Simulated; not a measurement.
## SnBr₂: frozen-core PAW against all-electron methods

```xyz
3
Lattice="4.3951 0.0000 0.0000 -2.1976 3.8063 0.0000 0.0000 0.0000 7.2058" Properties=species:S:1:pos:R:3 pbc="T T T"
Sn    0.0000    0.0000    0.0000
Br    0.0000    2.5375    1.6587
Br    2.1976    1.2688    5.5471
```

Atoms are numbered in the order listed.

The cell was built from the CdI2 type and relaxed in the same program, and has space group P-3m1; it needn't be a known or the stable phase.

Spin–orbit coupling is left out, though it moves levels of the heavy atoms by tenths of an eV or more.

Levels of theory: DFT, PBE, PAW with the program's default frozen-core files, scalar-relativistic; DFT, PBE, all-electron PAW with datasets made for the crystal, scalar-relativistic; DFT, PBE, all-electron LAPW, scalar-relativistic.

For PAW: a Γ-centred 11×11×6 k mesh, Fermi–Dirac smearing of 0.03 eV, cutoff 420 eV, no spin polarisation. The crystal-made all-electron datasets (AE datasets) take a cutoff of 240 eV at this cell. LAPW targets a basis error of 1 meV/atom. The runs share mesh, smearing and spin set-up. Plane-wave (PAW) pressures include the program's estimate of the Pulay term.

Stress and pressure are positive in compression.

No spin–orbit coupling: at heavy atoms the gradients can be off by tens of per cent for that reason.

Levels count from the top of the valence band.

| quantity | PAW | AE datasets | LAPW |
| --- | --- | --- | --- |
| pressure (GPa) | 0.00 | 0.00 | 0.00 |
| band gap (eV) | 2.040 | 2.042 | 2.042 |
| highest filled level at M (eV) | -0.435 | -0.434 | -0.434 |
| lowest empty level at M (eV) | 2.956 | 2.958 | 2.958 |
| highest filled level at L (eV) | -0.512 | -0.512 | -0.512 |
| lowest empty level at L (eV) | 3.083 | 3.085 | 3.085 |
| field gradient Vzz at Sn1 (10²¹ V/m²) | 2.32 | 2.40 | – |
| field gradient Vzz at Br2 (10²¹ V/m²) | -1.83 | -1.80 | – |

PAW's pressure differs from the LAPW value by about 0.01 GPa or less. Datasets made for the crystal and LAPW share parts of one code, so their agreement isn't an independent check.

Timing: 3 timed runs behind this (inputs of 3 atoms) took 25 to 86 s of wall time each, on one thread (processor not recorded). Launch command: `dft run input.yaml --threads 1 --pin off --max-ram 3072MiB --backend cpu --events-out ev --progress --plain --runs-dir out`. The program was a development build.
